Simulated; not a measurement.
**Forms of BeS2: one energy to predict**

These are results of an electronic-structure code, DFT PBE, scalar-relativistic, plane waves, PAW, not measurements. All cells share a 420 eV cutoff and Γ-centred k meshes spaced at most about 0.3 Å⁻¹ (about 0.25 or finer for metals, 2π included). No spin polarisation.

All energies are static (0 K, no zero-point motion). Rows are sorted by volume; energies count from the lowest form computed. Coordination counts S atoms around Be (those within 1.25 times the shortest such distance or 1.15 times the sum of covalent radii; the shortest distance is added where it is long for a bond). The table shows 6 of 10 forms computed.

```
row                        form    source  atoms     coordination  V (Å³/atom)  gap on mesh (eV)  ΔE (meV/atom)
  1           pyrite type, Pa-3  invented     12             Be 6         14.2              1.48            175
  2  cadmium iodide type, P-3m1  invented      3             Be 6         14.2                 0              ?
  3                      P4/mmm  invented      3  Be 8 from 2.5 Å         15.5                 0            850
  4                      I4/mmm  invented      3             Be 4         16.3                 0            771
  5    anti-cuprite type, Pn-3m  invented      6             Be 4         17.1                 0            713
  6                     P-42_1m  invented      6             Be 4         21.5              2.41              0
```

The cell of row 2:

```
CELL_PARAMETERS angstrom
3.38236 0.00000 0.00000
-1.69118 2.92921 0.00000
0.00000 0.00000 4.31288
ATOMIC_POSITIONS crystal
Be 0.00000 0.00000 0.00000
S 0.66667 0.33333 0.26336
S 0.33333 0.66667 0.73664
```

Question: Estimate the missing energy, and say where the row ranks.

Answer: 0.58 eV/atom, which puts it above row 1 and below row 5. Counting S atoms around Be, row 2 has Be 6 and the lowest form (row 6) has Be 4. The lowest form (row 6) holds S–S pairs (shortest 2.11 Å); in row 2 the shortest S–S distance is 2.82 Å.

An observed structure of this formula, if there is one, may be missing.

No dispersion correction is applied, so the spacing and binding between layers, chains or molecules are poorly described (P-42_1m, P-3m1), and this can change margins and order among such cells. Kohn–Sham gaps at this level usually fall short of measured ones. Cells relaxed within their symmetry can be saddle points. Some types were kept out of the candidates beforehand, so the set may lack a known form.
